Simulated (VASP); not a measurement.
# HgS (Fm-3m) in VASP: a series of runs

One crystal, HgS, is run at these levels: PBE, r2SCAN; tasks: single point, relaxation of cell and atoms.

Everything below comes from runs of VASP 6.6.1. Logs are shortened: lines on timing, memory, paths and dates and some standing lists are left out, and cuts for length are marked.

### Step 1. The crystal as given

The structure is cubic, space group Fm-3m (No. 225). The conventional cell has a = 5.563 Å, b = 5.563 Å, c = 5.563 Å, α = 90.00°, β = 90.00°, γ = 90.00°. Hg (site symmetry m-3m) is surrounded by 6 S at 2.78 Å. S (site symmetry m-3m) is surrounded by 6 Hg at 2.78 Å.

The cell was built by a generator and needn't be a form met in nature.

### Step 2. Single point, PBE

Input file INCAR:

```
SYSTEM = HgS
ALGO = Fast
EDIFF = 1E-6
ENCUT = 520
GGA = PE
ISIF = 2
ISMEAR = -1
LASPH = .TRUE.
LCHARG = .FALSE.
LREAL = .FALSE.
LWAVE = .FALSE.
NBANDS = 16
NELM = 80
PREC = Accurate
SIGMA = 0.02
```

Input file KPOINTS:

```
k-points
0
G
  8 8 8
  0 0 0
```

Input file POSCAR:

```
HgS
1.0
    0.0000000000      2.7816106281      2.7816106281
    2.7816106281      0.0000000000      2.7816106281
    2.7816106281      2.7816106281      0.0000000000
Hg S
1 1
Direct
    0.0000000000      0.0000000000      0.0000000000
    0.5000000000      0.5000000000      0.5000000000
```

Potentials or basis: VASP PAW PBE potentials, release 64 (Hg, S).

Command:

```console
$ cat potpaw_PBE.64/Hg/POTCAR potpaw_PBE.64/S/POTCAR > POTCAR
$ mpirun -np 1 vasp_std > vasp.out
```

OUTCAR:

```text
SYSTEM = HgS
   EDIFF = 1E-6
   ENCUT = 520
   GGA = PE
   ISIF = 2
   ISMEAR = -1
   LASPH = .TRUE.
   LREAL = .FALSE.
   NELM = 80
   PREC = Accurate

 ion  position               nearest neighbor table
   1  0.000  0.000  0.000-   2 2.78   2 2.78   2 2.78   2 2.78   2 2.78   2 2.78
   2  0.500  0.500  0.500-   1 2.78   1 2.78   1 2.78   1 2.78   1 2.78   1 2.78

  LATTYP: Found a face centered cubic cell.
 ALAT       =     5.5632212562

  Lattice vectors:

 A1 = (   0.0000000000,   2.7816106281,   2.7816106281)
 A2 = (   2.7816106281,   0.0000000000,   2.7816106281)
 A3 = (   2.7816106281,   2.7816106281,   0.0000000000)

Analysis of symmetry for initial positions (statically):
=====================================================================
 Subroutine PRICEL returns:
 Original cell was already a primitive cell.

 Routine SETGRP: Setting up the symmetry group for a
 face centered cubic supercell.

 Subroutine GETGRP returns: Found 48 space group operations
 (whereof 48 operations were pure point group operations)
 out of a pool of 48 trial point group operations.

The static configuration has the point symmetry O_h .

Analysis of symmetry for dynamics (positions and initial velocities):
=====================================================================
 Subroutine PRICEL returns:
 Original cell was already a primitive cell.

 Routine SETGRP: Setting up the symmetry group for a
 face centered cubic supercell.

 Subroutine GETGRP returns: Found 48 space group operations
 (whereof 48 operations were pure point group operations)
 out of a pool of 48 trial point group operations.

The dynamic configuration has the point symmetry O_h .

 Subroutine INISYM returns: Found 48 space group operations
 (whereof 48 operations are pure point group operations),
 and found     1 'primitive' translations

----------------------------------------------------------------------------------------

                                     Primitive cell

  volume of cell :      43.0446

  direct lattice vectors                    reciprocal lattice vectors
     0.000000000  2.781610628  2.781610628    -0.179751974  0.179751974  0.179751974
     2.781610628  0.000000000  2.781610628     0.179751974 -0.179751974  0.179751974
     2.781610628  2.781610628  0.000000000     0.179751974  0.179751974 -0.179751974

  length of vectors
     3.933791476  3.933791476  3.933791476     0.311339551  0.311339551  0.311339551

  position of ions in fractional coordinates (direct lattice)
     0.000000000  0.000000000  0.000000000
     0.500000000  0.500000000  0.500000000

  ion indices of the primitive-cell ions
   primitive index   ion index
                 1           1
                 2           2

----------------------------------------------------------------------------------------

 KPOINTS: k-points

Automatic generation of k-mesh.
 Grid dimensions read from file:
 generate k-points for:    8    8    8

 Generating k-lattice:

  Cartesian coordinates                     Fractional coordinates (reciprocal lattice)
    -0.022468997  0.022468997  0.022468997     0.125000000  0.000000000  0.000000000
     0.022468997 -0.022468997  0.022468997     0.000000000  0.125000000  0.000000000
     0.022468997  0.022468997 -0.022468997     0.000000000  0.000000000  0.125000000

  Length of vectors
     0.038917444  0.038917444  0.038917444

  Shift w.r.t. Gamma in fractional coordinates (k-lattice)
     0.000000000  0.000000000  0.000000000

 Subroutine IBZKPT returns following result:
 ===========================================

 Found     29 irreducible k-points:

 Following reciprocal coordinates:
            Coordinates               Weight
  0.000000  0.000000  0.000000      1.000000
  0.125000  0.000000  0.000000      8.000000
  0.250000  0.000000  0.000000      8.000000
  0.375000  0.000000  0.000000      8.000000
  0.500000  0.000000  0.000000      4.000000
  0.125000  0.125000  0.000000      6.000000
[... 16 lines left out ...]
  0.500000  0.250000  0.125000     48.000000
 -0.375000  0.250000  0.125000     24.000000
 [... further k-points ...]
   k-points           NKPTS =     29   k-points in BZ     NKDIM =     29   number of bands    NBANDS=     16
   number of dos      NEDOS =    301   number of ions     NIONS =      2
   total plane-waves  NPLWV =  27000
   dimension x,y,z NGX =    30 NGY =   30 NGZ =   30
   dimension x,y,z NGXF=    60 NGYF=   60 NGZF=   60
   ions per type =               1   1
   NGX,Y,Z   is equivalent  to a cutoff of  12.68, 12.68, 12.68 a.u.
   NGXF,Y,Z  is equivalent  to a cutoff of  25.36, 25.36, 25.36 a.u.
 SYSTEM =  HgS
   PREC   = accura    normal or accurate (medium, high low for compatibility)
   ISTART =      0    job   : 0-new  1-cont  2-samecut
   ICHARG =      2    charge: 1-file 2-atom 10-const
   ISPIN  =      1    spin polarized calculation?
   LNONCOLLINEAR =      F non collinear calculations
   LSORBIT =      F    spin-orbit coupling
[... 115 lines left out ...]
      6      -2.6612      2.00000
[... 8 lines left out ...]
     15      15.6020      0.00000
     16      15.6020      0.00000

 k-point     6 :       0.1250    0.1250    0.0000
  band No.  band energies     occupation
      1      -9.8457      2.00000
      2      -3.2121      2.00000
      3      -3.0302      2.00000
      4      -2.9634      2.00000
      5      -2.9560      2.00000
      6      -2.9560      2.00000
[... 8 lines left out ...]
     15      15.6255      0.00000
     16      15.8605      0.00000

 k-point     7 :       0.2500    0.1250    0.0000
  band No.  band energies     occupation
      1      -9.5794      2.00000
      2      -3.4191      2.00000
      3      -3.0994      2.00000
      4      -3.0987      2.00000
      5      -2.8906      2.00000
      6      -2.8199      2.00000
[... 8 lines left out ...]
     15      15.3048      0.00000
     16      15.3160      0.00000

 k-point     8 :       0.3750    0.1250    0.0000
  band No.  band energies     occupation
      1      -9.1925      2.00000
      2      -3.5931      2.00000
      3      -3.3134      2.00000
      4      -3.2906      2.00000
      5      -2.7841      2.00000
      6      -2.6957      2.00000
[... 8 lines left out ...]
     15      15.5305      0.00000
     16      15.7271      0.00000

 k-point     9 :       0.5000    0.1250    0.0000
  band No.  band energies     occupation
      1      -8.9098      2.00000
      2      -3.7404      2.00000
      3      -3.4823      2.00000
      4      -3.4546      2.00000
      5      -2.6847      2.00000
      6      -2.6503      2.00000
[... 8 lines left out ...]
     15      15.7794      0.00000
     16      16.6259      0.00000
[... 172 lines left out ...]
 k-point    19 :       0.5000    0.3750    0.0000
  band No.  band energies     occupation
      1      -9.0566      2.00000
      2      -3.2291      2.00000
      3      -2.9508      2.00000
      4      -2.7530      2.00000
      5      -2.5834      2.00000
      6      -2.3684      2.00000
[... 8 lines left out ...]
     15      16.9107      0.00000
     16      17.6172      0.00000

 k-point    20 :      -0.3750    0.3750    0.0000
  band No.  band energies     occupation
      1      -8.9533      2.00000
      2      -3.2847      2.00000
      3      -3.1870      2.00000
      4      -2.8710      2.00000
      5      -2.6092      2.00000
      6      -2.3496      2.00000
[... 8 lines left out ...]
     15      15.6882      0.00000
     16      18.2089      0.00000

 k-point    21 :       0.5000    0.5000    0.0000
  band No.  band energies     occupation
      1      -9.0831      2.00000
      2      -3.2485      2.00000
      3      -2.8150      2.00000
      4      -2.5540      2.00000
      5      -2.5540      2.00000
      6      -1.9657      2.00000
[... 8 lines left out ...]
     15      17.2686      0.00000
     16      17.2688      0.00000

 k-point    22 :       0.3750    0.2500    0.1250
  band No.  band energies     occupation
      1      -9.3196      2.00000
      2      -3.5337      2.00000
      3      -3.2253      2.00000
      4      -3.1234      2.00000
      5      -2.8156      2.00000
      6      -2.7070      2.00000
[... 8 lines left out ...]
     15      16.1464      0.00000
     16      16.8743      0.00000

 k-point    23 :       0.5000    0.2500    0.1250
  band No.  band energies     occupation
      1      -9.0319      2.00000
      2      -3.5497      2.00000
      3      -3.3921      2.00000
      4      -3.1673      2.00000
      5      -2.7200      2.00000
      6      -2.6191      2.00000
[... 8 lines left out ...]
     15      16.3528      0.00000
     16      16.8333      0.00000

 k-point    24 :      -0.3750    0.2500    0.1250
  band No.  band energies     occupation
      1      -8.9027      2.00000
      2      -3.5822      2.00000
      3      -3.3524      2.00000
      4      -3.2453      2.00000
      5      -2.6470      2.00000
      6      -2.6222      2.00000
[... 8 lines left out ...]
     15      15.1705      0.00000
     16      17.1799      0.00000

 [... further k-points ...]

------------------------ aborting loop because EDIFF is reached ----------------------------------------

  FORCE on cell =-STRESS in cart. coord.  units (eV):
  Direction    XX          YY          ZZ          XY          YZ          ZX
  --------------------------------------------------------------------------------------
  -------------------------------------------------------------------------------------
  Total        0.0901956      0.0901956      0.0901956      0.0000000     -0.0000000      0.0000000
  in kB        3.3571964      3.3571964      3.3571964      0.0000000     -0.0000000      0.0000000
  external PRESSURE =       3.3571964 kB  Pullay stress =       0.0000000 kB

 VOLUME and BASIS-vectors are now :
 -----------------------------------------------------------------------------
  energy-cutoff  :      520.00
  volume of cell :       43.04
      direct lattice vectors                 reciprocal lattice vectors
     0.000000000  2.781610628  2.781610628    -0.179751974  0.179751974  0.179751974
     2.781610628  0.000000000  2.781610628     0.179751974 -0.179751974  0.179751974
     2.781610628  2.781610628  0.000000000     0.179751974  0.179751974 -0.179751974

 POSITION                                       TOTAL-FORCE (eV/Angst)
 -----------------------------------------------------------------------------------
      0.00000      0.00000      0.00000         0.000000     -0.000000      0.000000
      2.78161      2.78161      2.78161        -0.000000      0.000000     -0.000000
 -----------------------------------------------------------------------------------
    total drift:                               -0.000000      0.000000      0.000000

  FREE ENERGIE OF THE ION-ELECTRON SYSTEM (eV)
  ---------------------------------------------------
  free  energy   TOTEN  =        -4.2021440859 eV

  energy  without entropy=       -4.2001671446  energy(sigma->0) =       -4.20115562
```

It took 20 s on 1 thread of Intel Xeon Platinum 8488C (Sapphire Rapids), shared host; peak memory 0.17 GiB.

What came out:

| Property | Result |
| --- | --- |
| Free energy | -4.2021 eV |
| Pressure | 0.3 GPa |
| Band gap on the k mesh | none (metal or under the smearing width) |

Levels at points of the mesh, in eV from the Fermi level:
```tsv
k point	band 7	band 8	band 9	band 10	band 11	band 12
(0.00, 0.00, 0.00)	-1.24	-1.24	-1.24	-0.85	9.63	9.63
(0.50, 0.00, 0.00)	-4.85	0.12	0.12	3.19	4.78	5.63
(0.50, 0.50, 0.00)	-4.38	-2.48	-2.48	-1.64	6.72	9.06
```

### Step 3. Relaxation of cell and atoms, PBE

This run uses another cell than the first one, of 15.25 Å³/atom, 0.709 times its volume.

Input file INCAR:

```
SYSTEM = HgS
PREC = Accurate
ENCUT = 600
EDIFF = 1E-6
ISMEAR = -1
SIGMA = 0.02
LREAL = .FALSE.
LASPH = .TRUE.
NELM = 80
ALGO = Normal
ISIF = 3
LWAVE = .FALSE.
LCHARG = .FALSE.
GGA = PE
IBRION = 2
NSW = 80
EDIFFG = -0.005
```

Input file KPOINTS:

```
regular mesh
0
G
  8 8 8
  0 0 0
```

Input file POSCAR:

```
HgS
1.0
    0.0000000000      2.4800460000      2.4800460000
    2.4800460000      0.0000000000      2.4800460000
    2.4800460000      2.4800460000      0.0000000000
Hg S
1 1
Direct
    0.0000000000      0.0000000000      0.0000000000
    0.5000000000      0.5000000000      0.5000000000
```

Potentials or basis: VASP PAW PBE potentials, release 64 (Hg, S).

Command:

```console
$ cat potpaw_PBE.64/Hg/POTCAR potpaw_PBE.64/S/POTCAR > POTCAR
$ mpirun -np 1 vasp_std > vasp.out
```

Run time: 74 s. Hardware: 1 thread of Intel Xeon Platinum 8488C (Sapphire Rapids), shared host; peak memory 0.17 GiB.

Results (log left out):

```yaml
Free_energy: -4.1967 eV
Relaxed_volume: 21.64 Å³/atom
Relaxed_cell: a = 3.941 Å, b = 3.941 Å, c = 3.941 Å, α = 60.00°, β = 60.00°, γ = 60.00°
Space_group_after_relaxing_to_0.05_Å: Fm-3m (No. 225)
Energy_gained_by_relaxing: 800.1 meV/atom
Ionic_steps: 21
Pressure_after_relaxing: 0.0 GPa
Band_gap_on_the_k_mesh: none (metal or under the smearing width)
```

The path:
| step | energy change (eV) | largest force (eV/Å) | pressure (GPa) | volume (Å³) |
| --- | --- | --- | --- | --- |
| 1 | 0.0000 | 0.0000 | 57.00 | 30.51 |
| 2 | -0.8454 | 0.0000 | -9.29 | 61.29 |
| 3 | -1.5994 | 0.0000 | -0.63 | 43.68 |
| 4 | -1.6001 | 0.0000 | -0.16 | 43.39 |
| 5 | -1.6001 | 0.0000 | 0.29 | 43.10 |
| 6 | -1.6001 | 0.0000 | 0.28 | 43.10 |
| 7 | -1.6001 | 0.0000 | 0.26 | 43.11 |
| 8 | -1.6001 | 0.0000 | 0.26 | 43.11 |
| 9 | -1.6001 | 0.0000 | 0.26 | 43.11 |
| 10 | -1.6001 | 0.0000 | 0.26 | 43.11 |
| 11 | -1.6001 | 0.0000 | 0.26 | 43.11 |
| 12 | -1.6001 | 0.0000 | 0.26 | 43.11 |
| 13 | -1.6001 | 0.0000 | 0.26 | 43.11 |
| 14 | -1.6001 | 0.0000 | 0.27 | 43.11 |
| 15 | -1.6001 | 0.0000 | 0.28 | 43.12 |
| 16 | -1.6001 | 0.0000 | 0.24 | 43.12 |
| 17 | -1.6001 | 0.0000 | 0.22 | 43.14 |
| 18 | -1.6001 | 0.0000 | 0.15 | 43.17 |
| 19 | -1.6002 | 0.0000 | 0.07 | 43.23 |
| 20 | -1.6002 | 0.0000 | -0.12 | 43.34 |
| 21 | -1.6002 | 0.0000 | 0.02 | 43.27 |

Final structure:
```cif
data_structure
_symmetry_space_group_name_H-M 'P 1'
_symmetry_Int_Tables_number 1
_cell_length_a 3.9407
_cell_length_b 3.9407
_cell_length_c 3.9407
_cell_angle_alpha 60.000
_cell_angle_beta 60.000
_cell_angle_gamma 60.000
_cell_volume 43.27
loop_
_atom_site_label
_atom_site_type_symbol
_atom_site_fract_x
_atom_site_fract_y
_atom_site_fract_z
_atom_site_occupancy
Hg1 Hg 0.00000 0.00000 0.00000 1
S1 S 0.50000 0.50000 0.50000 1
```

Levels at points of the mesh, in eV from the Fermi level:
```tsv
k point	band 5	band 6	band 7	band 8	band 9	band 10	band 11	band 12	band 13
(0.00, 0.00, 0.00)	-6.17	-6.17	-1.22	-1.22	-1.22	-0.87	9.63	9.63	9.63
(0.50, 0.00, 0.00)	-5.85	-5.85	-4.83	0.12	0.12	3.20	4.75	5.64	5.64
(0.50, 0.50, 0.00)	-5.74	-5.16	-4.34	-2.45	-2.45	-1.63	6.72	9.03	10.58
```

Caveat: the volume moved by over 15 % at a fixed basis, so the end points are rough. The run has no spin-orbit coupling, so splittings on Hg are missing.

### Step 4. Single point, r2SCAN

This run uses another cell than the first one, of 20.96 Å³/atom, 0.974 times its volume.

Input file POSCAR:

```
HgS
1.0
    0.0000000000      2.7573210833      2.7573210833
    2.7573210833      0.0000000000      2.7573210833
    2.7573210833      2.7573210833      0.0000000000
Hg S
1 1
Direct
    0.0000000000      0.0000000000      0.0000000000
    0.5000000000      0.5000000000      0.5000000000
```

Input file INCAR.step1:

```
SYSTEM = HgS
  ALGO = Normal
  EDIFF = 1E-4
  ENCUT = 520
  GGA = PE
  ISMEAR = -1
  LASPH = .TRUE.
  LCHARG = .FALSE.
  LREAL = .FALSE.
  LWAVE = .TRUE.
  NBANDS = 16
  NELM = 80
  PREC = Accurate
  SIGMA = 0.02
```

Input file INCAR.step2:

```
SYSTEM = HgS
  ALGO = Normal
  EDIFF = 1E-6
  ENCUT = 520
  ISIF = 2
  ISMEAR = -1
  ISTART = 1
  LASPH = .TRUE.
  LCHARG = .FALSE.
  LMIXTAU = .TRUE.
  LREAL = .FALSE.
  LWAVE = .FALSE.
  METAGGA = R2SCAN
  NBANDS = 16
  NELM = 80
  PREC = Accurate
  SIGMA = 0.02
```

Input file KPOINTS:

```
k-points
0
G
  8 8 8
  0 0 0
```

Command:

```console
$ cat potpaw_PBE.64/Hg/POTCAR potpaw_PBE.64/S/POTCAR > POTCAR
$ cp INCAR.step1 INCAR
$ mpirun -np 1 vasp_std > vasp.out
$ cp INCAR.step2 INCAR
$ mpirun -np 1 vasp_std > vasp.out
```

It took 61 s on 1 thread of Intel Xeon Platinum 8488C (Sapphire Rapids), shared host; peak memory 0.17 GiB.

It converged, with:

```yaml
Free_energy: -57.4438 eV
Pressure: 0.5 GPa
Band_gap_on_the_k_mesh: none (metal or under the smearing width)
```

Levels at points of the mesh, in eV from the Fermi level:
| k point | band 5 | band 6 | band 7 | band 8 | band 9 | band 10 | band 11 | band 12 | band 13 | band 14 |
| --- | --- | --- | --- | --- | --- | --- | --- | --- | --- | --- |
| (0.00, 0.00, 0.00) | -6.53 | -6.53 | -1.37 | -1.37 | -1.37 | -0.42 | 10.13 | 10.13 | 10.13 | 11.45 |
| (0.50, 0.00, 0.00) | -6.18 | -6.18 | -5.09 | 0.13 | 0.13 | 3.59 | 5.37 | 6.03 | 6.03 | 12.98 |
| (0.50, 0.50, 0.00) | -6.07 | -5.38 | -4.68 | -2.69 | -2.69 | -1.48 | 7.06 | 9.91 | 11.55 | 11.55 |

Caveat: the PAW data sets were made with another functional, which shifts forces and pressure a little.

### Step 5. The runs side by side

| task | level | cell | cutoff (eV) | gap on the mesh (eV) | pressure (GPa) |
| --- | --- | --- | --- | --- | --- |
| single point | PBE | Fm-3m, 21.52 Å³/atom | 520 | none | 0.3 |
| relaxation of cell and atoms | PBE | relaxed | 600 | none | 0.0 |
| single point | r2SCAN | Fm-3m, 20.96 Å³/atom | 520 | none | 0.5 |

Alike in all rows: potentials or basis VASP PAW PBE potentials, release 64 (Hg, S); no spin polarisation; k mesh 8 × 8 × 8; smearing fermi-dirac 0.02 eV.

Caveats: the volume moved by over 15 % at a fixed basis, so the end points are rough (some runs); the PAW data sets were made with another functional, which shifts forces and pressure a little (some runs).

Total energies depend on the potentials used, so only differences within one code and one set of settings carry meaning.
